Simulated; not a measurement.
## Equation of state of lithium, 9R

Computed with DFT, LDA (PW92), plane waves (420 eV) with PAW, scalar-relativistic. The PAW files were generated under PBE, with cores re-solved for the functional.

The cell is scaled uniformly from the relaxed one, with fractional coordinates and shape fixed. Energies are extrapolated to zero smearing, pressures are those at the given smearing. Magnetic state: spin not included.

```json
{"V (Å³/atom)": "16.692", "E − E₀ (meV/atom)": "15.1", "P (GPa)": "2.38"}
{"V (Å³/atom)": "17.451", "E − E₀ (meV/atom)": "6.3", "P (GPa)": "1.44"}
{"V (Å³/atom)": "18.210", "E − E₀ (meV/atom)": "1.4", "P (GPa)": "0.66"}
{"V (Å³/atom)": "18.969", "E − E₀ (meV/atom)": "0.0", "P (GPa)": "0.01"}
{"V (Å³/atom)": "19.727", "E − E₀ (meV/atom)": "1.4", "P (GPa)": "-0.54"}
{"V (Å³/atom)": "20.486", "E − E₀ (meV/atom)": "5.2", "P (GPa)": "-1.01"}
{"V (Å³/atom)": "21.245", "E − E₀ (meV/atom)": "11.0", "P (GPa)": "-1.40"}
```

Fit a third-order Birch-Murnaghan equation.

V₀ = 18.95 Å³/atom, B₀ = 15.0 GPa, B₀′ = 3.4.

Timing: 7 timed runs behind this (inputs of 3 atoms) took 3.7 to 4.9 s of wall time each (median 4.5 s), on 2 threads (processor not recorded). The program was a development build.
